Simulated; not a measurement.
## Calculated field gradients at the nuclei for MoS2 at a changed volume

The cell is a structure deposited in the COD, relaxed with PBE at fixed cell and then changed (volume scaled by 0.94, ions relaxed).

```xyz
3
Lattice="1.5492 0.8944 5.9983 -1.5492 0.8944 5.9983 0.0000 -1.7889 5.9983" Properties=species:S:1:pos:R:3 pbc="T T T"
Mo    0.0000    0.0000   -0.0004
S     0.0000    0.0000    4.4181
S     0.0000    0.0000    7.5796
```

Sites (sets of like atoms) are named by element and the number of their first atom in this list.

All values are calculated (DFT, PBE, plane waves and PAW, scalar-relativistic, collinear spin, 420 eV cutoff, Γ-centred 16×16×16 k-points, Fermi–Dirac smearing 0.02 eV), not measured. Start moments as typed (μB): 2 on each Mo, none on the rest.

C_Q = eQV_zz/h, which is 24.18 MHz for Q = 1 b and V_zz = 10²¹ V/m²; η = (V_xx − V_yy)/V_zz. Directions are in the Cartesian axes of the cell vectors above, for the atom listed; none is given where the gradient is under 0.02 or η is above 0.95.

(1) Which values are expected at the nuclei?

## Answers

(1) 

```tsv
site	first atom	first shell	V_zz (10²¹ V/m²)	η	direction of V_zz (x, y, z)
Mo	1	6 S at 2.39 Å	-6.53	0.00	0.00 0.00 1.00
S2	2	3 Mo at 2.39 Å	-4.89	0.00	0.00 0.00 1.00
S3	3	3 Mo at 2.39 Å	-4.60	0.00	0.00 0.00 1.00
```

An axis of threefold or higher order runs through Mo, S2 and S3, so V_zz lies along it and η is zero.

Without spin–orbit coupling (the program notes it for Mo) the gradients can shift by some per cent, and by up to a factor of two, as the program warns. At this changed cell the PBE pressure is 8 GPa. The start moments die out, and the run ends without spin.

The relaxation (4 steps) took 3.2 min of wall time (2.9 min of CPU time) and 1.2 GiB at its peak, on 1 thread of Intel Xeon Platinum 8488C (Sapphire Rapids) (x86_64; 16 cores open to the job, memory cap 3.0 GiB, no GPU), a shared host with a load of 0.4 a core.
